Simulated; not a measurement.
AlBP2, ordered on the zincblende lattice with 8 atoms a cell, 8 atoms and 32 valence electrons in a cell of about 126 Å³, was run 6 times in a plane-wave code, each time on 4 threads of Intel(R) Xeon(R) Processor @ 2.50GHz (Skylake/Cascade Lake) (shared host).

```tsv
run	k mesh	irreducible k	cutoff (eV)	plane waves	bands	SCF iterations	wall time	peak host memory (GiB)
relaxation, PBE	8×8×8	59	420	2473	24	47	62 s	0.54
relaxation, r2SCAN	6×6×6	30	500	3153	24	21	?	?
bands, PBE	8×8×8	59	420	2449	22	6	?	?
single point, r2SCAN	8×8×8	59	500	3153	22	7	?	?
single point, HSE06	4×4×4	13	420	2449	22	14	3.7 min	1.8
single point, PBE0	4×4×4	13	420	2449	22	16	2.8 min	1.8
```

**Question.** Estimate the missing times and memories.

**Answer.**
```csv
run,wall time,peak host memory (GiB)
"relaxation, r2SCAN",34 s,0.79
"single point, r2SCAN",24 s,0.8
"bands, PBE",15 s,0.51
```
